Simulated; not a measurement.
Start of a relaxation of MoW:

```
CELL_PARAMETERS angstrom
0.00000 3.23179 3.23179
3.23179 0.00000 3.23179
3.23179 3.23179 0.00000
ATOMIC_POSITIONS crystal
Mo 0.25000 0.25000 0.25000
Mo 0.00000 0.00000 0.00000
W 0.75000 0.75000 0.75000
W 0.50000 0.50000 0.50000
```

Level of theory: DFT PBE, scalar-relativistic, plane waves, PAW. Cutoff 420 eV, Gaussian smearing, Γ-centred meshes. Cell and atoms relax first on a coarse mesh and then on a finer one. In between, the cell is made exact in the group found at 0.06 Å. In metals the finer mesh still leaves noise of several meV/atom or more. The steps can't lower the symmetry of their start. No spin polarisation in the relaxation; trial moments died out in a coarse test.

A guess keeps its type if space group and coordination stay and the shape of the cell changes little (axis ratios within about 15 %, angles within 6°); the volume may change.

Problem. Will the relaxed cell still be of the starting type?

Solution. It keeps its type: symmetry leaves only the cell edge free. The symmetry stays Fd-3m (No. 227). The end has the NaTl (B32) type. The volume per atom shrinks by 5.4 %, from 16.9 to 16.0 Å³. The shortest distance goes from 2.80 Å (Mo–W, Mo–Mo and W–W) to 2.75 Å (Mo–W, Mo–Mo and W–W). Counting neighbours within 15 % of an atom's shortest distance, the start has Mo 8, W 8 and the end Mo 8, W 8.

Energies over the elements count from the elements' standard structures at the same level, with no fitted energy shifts.

Problem. At what energy does it end?

Solution. 0.00 eV/atom. The formation energy is too near zero to say whether this cell lies below the elements.

The last run used a 12×12×12 mesh for its 4-atom cell and Gaussian smearing of 0.10 eV. The k mesh leaves some 4 meV/atom of noise in the energy of each metallic cell. These runs have no spin–orbit coupling, which can matter for W. Symmetry constrained the relaxation, so the result can be a saddle point.

Wall-clock times with 4 atoms in the input, where recorded: PBE single point (2 runs), 8.2 to 24 s each; PBE cell relaxation (2 runs), 47 to 96 s each. They ran on one thread of Intel Xeon at 2.5 GHz (Skylake/Cascade Lake). Launch command: `dft run input.yaml --threads 1 --pin off --max-ram 2560MiB --backend cpu --events-out ev --progress --plain --runs-dir out`. The times give a sense of scale, and aren't a controlled comparison. The hosts were shared, so the times are rough. The program was a development build.
